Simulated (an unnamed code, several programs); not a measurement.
Zn2SeS as one 4-atom ordering (R-3m) on the rocksalt lattice, relaxed with r2SCAN in the unnamed code (plane waves, PAW): it is trigonal, R-3m (No. 166); conventional cell a = 3.666 Å, c = 18.022 Å, 17.48 Å³ an atom. S is surrounded by 6 Zn at 2.56 Å; Se is surrounded by 6 Zn at 2.63 Å; Zn is surrounded by 3 S at 2.56 Å and 3 Se at 2.63 Å. The cell was then scaled with its shape and fractional coordinates held, which makes it stiffer than a relaxed compression. Computed, not measured; no magnetism was allowed, and whether the structure is a known phase isn't checked.

```tsv
V (Å³/atom)	E (meV/atom)
16.435	19.74
17.485	0.00
18.009	4.03
18.534	15.48
```

(1) Pass a cubic E = c₀ + c₁u + c₂u² + c₃u³, with u = V − 17.616 Å³, through these points.

(2) Where is the minimum, and what bulk modulus follows?

(3) Predict the energy and the pressure at the withheld volume, 16.960 Å³.

Results:

(1) c₀ = 0.24, c₁ = +3.861, c₂ = 15.354, c₃ = -1.6060 (meV and Å³).

(2) dE/du = 0 at u = -0.123, so V₀ = 17.49 Å³. B = V₀ d²E/dV² = 17.49 × (2c₂ + 6c₃u) = 17.49 × 31.897 = 558 meV/Å³, and 1 meV/Å³ is 0.16022 GPa: 89 GPa. A third-order Birch-Murnaghan fit to all five points gives 17.49 Å³ and 89 GPa.

(3) With u = -0.656: E ≈ 4.77 meV and P = −dE/dV ≈ +2.94 GPa. The run gives 4.72 meV and, from its stress, +2.93 GPa.

Time and hardware: 5 of the runs behind this (r2SCAN single point; inputs of 4 atoms) took 4 to 5.3 s of wall time each (median 4.5 s), on 2 threads of Intel Xeon Platinum 8488C (Sapphire Rapids). Launch command: `dft run input.yaml --threads 2 --pin off --max-ram 2764MiB --backend cpu --events-out ev --progress --plain --runs-dir out`. The hosts were shared with other jobs. The unnamed code was a development build.
